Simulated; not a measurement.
Method: DFT PBE, scalar-relativistic, plane waves, PAW. The screen uses 420 eV, coarse Γ-centred meshes (up to 0.6 Å⁻¹ on the start cell), Gaussian smearing of 0.2 eV, tolerances of 0.08 eV/Å and 0.8 GPa and 16 steps at most, with the symmetry of each start kept. No spin polarisation. Energies are free energies per atom, good to about 0.1 eV/atom between metallic cells, end volumes are rough, and groups of ends are read at 0.1 Å.

Two unrelaxed guesses for ZnTe3P2Pt:

A.

```cif
data_structure
_symmetry_space_group_name_H-M 'R-3m:H'
_symmetry_Int_Tables_number 166
_cell_length_a 6.9904
_cell_length_b 6.9904
_cell_length_c 14.6799
_cell_angle_alpha 90.000
_cell_angle_beta 90.000
_cell_angle_gamma 120.000
_cell_volume 621.23
loop_
_atom_site_label
_atom_site_type_symbol
_atom_site_symmetry_multiplicity
_atom_site_Wyckoff_symbol
_atom_site_fract_x
_atom_site_fract_y
_atom_site_fract_z
_atom_site_occupancy
Zn1 Zn 3 a 0.00000 0.00000 0.00000 1
Te1 Te 9 e 0.16667 0.33333 0.33333 1
P1 P 6 c 0.33333 0.66667 0.37026 1
Pt1 Pt 3 b 0.33333 0.66667 0.16667 1
```

B.

```cif
data_structure
_symmetry_space_group_name_H-M 'Cmmm'
_symmetry_Int_Tables_number 65
_cell_length_a 5.1824
_cell_length_b 10.1706
_cell_length_c 7.8411
_cell_angle_alpha 90.000
_cell_angle_beta 90.000
_cell_angle_gamma 90.000
_cell_volume 413.29
loop_
_atom_site_label
_atom_site_type_symbol
_atom_site_symmetry_multiplicity
_atom_site_Wyckoff_symbol
_atom_site_fract_x
_atom_site_fract_y
_atom_site_fract_z
_atom_site_occupancy
Zn1 Zn 2 c 0.50000 0.00000 0.50000 1
Te1 Te 4 l 0.50000 0.00000 0.79738 1
Te2 Te 2 a 0.00000 0.00000 0.00000 1
P1 P 4 i 0.50000 0.19333 0.00000 1
Pt1 Pt 2 d 0.00000 0.00000 0.50000 1
```

Task: Compare their energies before and after the relaxation.

Result: As given, B is lower by 1.21 eV/atom. Relaxed, A is lower by 0.45 eV/atom, so the order turns round. A goes from R-3m at 29.6 Å³/atom to R-3m at 25.5 Å³/atom and gains 2.05 eV/atom. B goes from Cmmm at 29.5 Å³/atom to Cmmm at 32.3 Å³/atom and gains 0.39 eV/atom. The closest pair in A goes from Te–P at 2.09 Å to Zn–P at 2.22 Å. The closest pair in B goes from Zn–Te at 2.33 Å to Zn–Pt at 2.38 Å. At the end: counting P or Te atoms around Pt and Zn (for each partner element, those within 1.25 times its shortest distance or 1.15 times the sum of covalent radii, where it is the nearest in units of that sum or under 1.3; the shortest distance is added where it is long for a bond), A has Zn 2, Pt 6 and B has Zn 2, Pt 4 from 3.5 Å. B holds P–P chains (shortest 2.39 Å); in A the shortest P–P distance is 4.31 Å. The lowest end among all the guesses of this search lies 0.17 eV/atom under the better of the two.

Spin–orbit coupling, which can matter for Pt and Te, is left out.

Time and hardware: of two of the runs behind this (PBE cell relaxation; inputs of 7 atoms), the shorter took 2.5 min of wall time and the longer 3.2 min, on one thread of Intel Xeon at 2.5 GHz (Skylake/Cascade Lake). Launch command: `dft run input.yaml --threads 1 --pin off --max-ram 2560MiB --backend cpu --events-out ev --progress --plain --runs-dir out`. The hosts were shared, so the times are rough. The program was a development build.
